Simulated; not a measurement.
Pressure against volume in SiGe₇

It was reached by relaxing an invented guess, and it needn't be the stable form of this composition.

Method: DFT PBE, scalar-relativistic, plane waves, PAW. The final run on the 8-atom cell used 420 eV, a Γ-centred 10×10×4 mesh, 0.01 eV smearing and no spin polarisation.

```
Si Ge
1.0
     4.04500    0.00000    0.00000
     0.00000    4.04500    0.00000
     0.00000    0.00000   11.43565
Si Ge
1 7
Direct
  0.00000 0.00000 0.00000
  0.00000 0.50000 0.87968
  0.50000 0.50000 0.75280
  0.50000 0.00000 0.62647
  0.00000 0.00000 0.50000
  0.50000 0.00000 0.12032
  0.50000 0.50000 0.24720
  0.00000 0.50000 0.37353
```

The cell was set to several volumes, with shape and atoms relaxed at each where symmetry leaves them free. Pressure is positive in compression, and energies count from the lowest row.

```csv
row,V (Å³/atom),P (GPa),ΔE (meV/atom),gap on mesh (eV)
1,20.582,10.79,83.1,0.31
2,21.284,7.34,43.6,0.36
3,21.985,?,?,?
4,22.687,1.99,4.1,0.18
5,23.389,-0.03,0.0,0.00
6,24.090,-1.75,4.0,0.00
7,24.792,-3.18,14.9,0.00
8,25.728,-4.76,38.2,0.00
```

Question: Find B = −V·ΔP/ΔV from rows 4 and 6 and from rows 1 and 2, and from the two its slope B′ and its value B0 at zero pressure.

Answer: Rows 4 and 6 give −(22.687 + 24.090)/2 × (-1.75 − (1.99))/(24.090 − 22.687) = 62.3 GPa at a mean pressure of 0.12 GPa. Rows 1 and 2 give −(20.582 + 21.284)/2 × (7.34 − (10.79))/(21.284 − 20.582) = 102.9 GPa at a mean pressure of 9.06 GPa. So B′ = (102.9 − 62.3)/(9.06 − (0.12)) = 4.54 and B0 = 62.3 − 4.54 × (0.12) = 61.8 GPa. A third-order Birch–Murnaghan fit to all the energies gives B0 = 62.3 GPa and B′ = 4.9.

Question: Estimate the pressure and energy of row 3.

Answer: From row 5, V0 = 23.389 × (1 + (-0.03)/61.8) = 23.378 Å³/atom. Murnaghan's form P = (B0/B′)·[(V0/V)^B′ − 1] gives (61.8/4.54) × [(23.378/21.985)^4.54 − 1] = 4.38 GPa; the computed pressure is 4.43 GPa, so the estimate is off by -0.05 GPa. The work of compression from row 4, with the mean of the two pressures, gives ΔE = 4.1 + (4.38 + 1.99)/2 × (22.687 − 21.985)/160.2 × 1000 = 18.1 meV/atom (1 eV/Å³ = 160.2 GPa); the computed value is 18.0 meV/atom. Its gap on the mesh is 0.27 eV.

The zero gap may come from the functional, which often closes small gaps. All volumes keep the k mesh of the relaxed cell. A later test with randomly moved atoms came back to the same energy, though modes that don't fit the test's cell weren't probed.

Wall time of the runs with 8 atoms in the input, where recorded: PBE fixed-volume relaxation (7 runs), 2 to 3 min each; PBE cell relaxation (2 runs), 41 s to 4.4 min each. They ran on one thread of Intel Xeon Platinum 8259CL (Skylake/Cascade Lake). Launch command: `dft run input.yaml --threads 1 --pin off --max-ram 2560MiB --backend cpu --events-out ev --progress --plain --runs-dir out`. This isn't a like-for-like benchmark. The hosts were shared with other jobs. The program was a development build.
